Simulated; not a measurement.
Theory: DFT PBE, scalar-relativistic, plane waves, PAW. Each cell gets a short relaxation within its symmetry: 420 eV, a coarse mesh through Γ, smearing of 0.2 eV, at most 16 steps to 0.08 eV/Å and 0.8 GPa. Magnetic atoms start with parallel moments. Energies are free energies per atom, good to about 0.1 eV/atom between metallic cells, end volumes are rough, and groups of ends are read at 0.1 Å.

Two unrelaxed guesses for CoSbH4:

A.

```
Co Sb H
1.0
     4.02017    0.00000    0.00000
    -2.01009    3.48157    0.00000
     0.00000    0.00000    5.03315
Co Sb H
1 1 4
Direct
  0.00000 0.00000 0.50000
  0.00000 0.00000 0.00000
  0.33333 0.66667 0.00000
  0.66667 0.33333 0.00000
  0.33333 0.66667 0.50000
  0.66667 0.33333 0.50000
```

B.

```
Co Sb H
1.0
     0.00000    3.35801    3.35801
     3.35801    0.00000    3.35801
     3.35801    3.35801    0.00000
Co Sb H
1 1 4
Cartesian
  1.6790 1.6790 1.6790
  5.0370 5.0370 5.0370
  0.3668 0.3668 0.3668
  2.9912 2.9912 0.3668
  2.9912 0.3668 2.9912
  0.3668 2.9912 2.9912
```

Problem. Which is lower as given, and which after relaxing?

Solution. As given, A is lower by 0.38 eV/atom. Relaxed, B is lower by 0.17 eV/atom, so the order turns round. A goes from P6/mmm at 11.7 Å³/atom to P6/mmm at 8.8 Å³/atom and gains 0.29 eV/atom. B goes from F-43m at 12.6 Å³/atom to F-43m at 9.4 Å³/atom and gains 0.85 eV/atom. The closest pair in A goes from Co–H, Sb–H and H–H at 2.32 Å to Co–H, Sb–H and H–H at 1.98 Å. The closest pair in B goes from H–H at 1.04 Å to Co–H at 1.50 Å. At the end: counting H or Sb atoms around Co (for each partner element, those within 1.25 times its shortest distance or 1.15 times the sum of covalent radii, where it is the nearest in units of that sum or under 1.3; a plus sign parts groups by distance over the sum of covalent radii), A has Co 2+6 and B has Co 4+6. The lowest end among all the guesses of this search lies 0.18 eV/atom under the better of the two.

Spin–orbit coupling, which can matter for Sb, is left out. With hydrogen, zero-point motion can shift such differences by 10 meV/atom or more. Other magnetic orders may lie lower.

Of two of the runs behind this (PBE cell relaxation; inputs of 6 atoms), the shorter took 32 s of wall time and the longer 51 s, on one thread of Intel Xeon at 2.7 GHz. Launch command: `dft run input.yaml --threads 1 --pin off --max-ram 2560MiB --backend cpu --events-out ev --progress --plain --runs-dir out`. The hosts were shared with other jobs. The program was a development build.
